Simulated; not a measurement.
All numbers below come from DFT PBE, scalar-relativistic, plane waves, PAW. Settings: cutoff 420 eV, Γ-centred meshes spaced at most about 0.3 Å⁻¹ (2π included), Gaussian smearing. No spin polarisation.

Each guess is relaxed in cell and atoms at zero pressure, on a coarse mesh first where it starts far from rest and then on a converged one. The steps can't lower the symmetry of the start, but it can rise. Energies are static (0 K, no zero-point motion).

Two unrelaxed guesses for Cd2HgS3:

A.

```
Cd Hg S
1.0
     4.09677    0.00000    0.00000
    -2.04839    3.54791    0.00000
     0.00000    0.00000   10.03501
Cd Hg S
2 1 3
Direct
  0.00000 0.00000 0.00000
  0.66667 0.33333 0.33333
  0.33333 0.66667 0.66667
  0.00000 0.00000 0.75000
  0.33333 0.66667 0.41667
  0.66667 0.33333 0.08333
```

B.

```
Cd Hg S
1.0
     3.62793   -2.09459    0.00000
     3.62793    2.09459    0.00000
     0.00000    0.00000    9.59720
Cd Hg S
2 1 3
Direct
  0.00000 0.71980 0.16667
  0.28020 0.00000 0.83333
  0.71980 0.28020 0.50000
  0.48890 0.51110 0.00000
  0.00000 0.48890 0.66667
  0.51110 0.00000 0.33333
```

Problem. Where do they end, and which end is lower?

Solution. A ends lower, by 69 meV/atom. A: P3m1 at 24.3 Å³/atom → P3m1 at 26.3 Å³/atom; B: C2 at 24.3 Å³/atom → C2 at 24.1 Å³/atom. Counting S atoms around Cd and Hg (those within 1.25 times the shortest such distance or 1.15 times the sum of covalent radii, 1.27 where that leaves under three), the end of A has Cd 4, Hg 4 and the end of B has Cd 4, Hg 2. End of A. Conventional cell: a = 4.208 Å, c = 10.290 Å. Cd on its first site is surrounded by 4 S at 2.57 Å; around Hg lie 4 S at 2.59 Å; around S on its first site lie 1 Cd at 2.57 Å and 3 Hg at 2.59 Å; 3 more sites not described. End of B. Conventional cell: a = 7.246 Å, b = 4.111 Å, c = 9.755 Å, β = 96.5°. Cd is surrounded by 4 S at 2.57–2.68 Å; Hg is surrounded by 2 S at 2.38 Å; S on a site of symmetry 2 is surrounded by 4 Cd at 2.57–2.68 Å; 1 more site not described.

Cells without such a test can be saddle points. Shaken at random and relaxed again, the end of A came back. Neither end is the lowest form computed: that has Cd and Hg ordered on wurtzite sites, space group P3m1 (No. 156) and lies 0 meV/atom below the better end. Spin–orbit coupling, which can matter for Hg, is left out. Some structure types and database cells were kept out of the candidates from the start, so a known form may be missing.
